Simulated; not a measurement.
Method: DFT PBE, scalar-relativistic, plane waves, PAW. Settings: cutoff 420 eV, Γ-centred meshes spaced at most about 0.3 Å⁻¹, and about 0.25 Å⁻¹ or finer for metals (2π included), Gaussian smearing. No spin polarisation in the final relaxations.

Temperature and zero-point effects are left out. All come from trial cells, and lower structures may exist.

Question: Order these relaxed structures of SiB3 by energy, lowest first, with the energy over the lowest of them.
1.

```cif
data_structure
_symmetry_space_group_name_H-M 'P6/mmm'
_symmetry_Int_Tables_number 191
_cell_length_a 3.4309
_cell_length_b 3.4309
_cell_length_c 3.4648
_cell_angle_alpha 90.000
_cell_angle_beta 90.000
_cell_angle_gamma 120.000
_cell_volume 35.32
loop_
_atom_site_label
_atom_site_type_symbol
_atom_site_symmetry_multiplicity
_atom_site_Wyckoff_symbol
_atom_site_fract_x
_atom_site_fract_y
_atom_site_fract_z
_atom_site_occupancy
Si1 Si 1 a 0.00000 0.00000 0.00000 1
B1 B 3 g 0.50000 0.00000 0.50000 1
```

2.

```cif
data_structure
_symmetry_space_group_name_H-M 'Cmmm'
_symmetry_Int_Tables_number 65
_cell_length_a 2.9138
_cell_length_b 6.2221
_cell_length_c 4.7530
_cell_angle_alpha 90.000
_cell_angle_beta 90.000
_cell_angle_gamma 90.000
_cell_volume 86.17
loop_
_atom_site_label
_atom_site_type_symbol
_atom_site_symmetry_multiplicity
_atom_site_Wyckoff_symbol
_atom_site_fract_x
_atom_site_fract_y
_atom_site_fract_z
_atom_site_occupancy
Si1 Si 2 a 0.00000 0.00000 0.00000 1
B1 B 4 l 0.50000 0.00000 0.67234 1
B2 B 2 d 0.00000 0.00000 0.50000 1
```

Answer: 1 (0 meV/atom), 2 (188 meV/atom). Forms: 1 P6/mmm; 2 Cmmm. Counting B atoms around Si (those within 1.25 times the shortest such distance or 1.15 times the sum of covalent radii; a plus sign parts nearer from farther groups; the shortest distance is added where it is long for a bond): cell 1 has Si 12 from 2.4 Å; cell 2 has Si 4+2. Cell 1 holds B–B nets (shortest 1.72 Å); cell 2 holds B–B chains (shortest 1.64 Å). Even the lowest lies +0.61 eV/atom against the elements.

Weakly bound directions are ill-defined at this level, which has no dispersion term (Cmmm), and this can change margins and order among such cells. A magnetic state wasn't ruled out in cells without spin, among them P6/mmm, Cmmm. Cells relaxed within their symmetry can be saddle points. Some types were kept out of the candidates beforehand, so the set may lack a known form.

Cost: of two of the runs behind this (PBE cell relaxation; inputs of 4 atoms), the shorter needed 28 s of wall time and the longer 34 s, on one thread of Arm Neoverse V2. Launch command: `dft run input.yaml --threads 1 --pin off --max-ram 2560MiB --backend cpu --events-out ev --progress --plain --runs-dir out`. The hosts were shared with other jobs. The program was a development build.
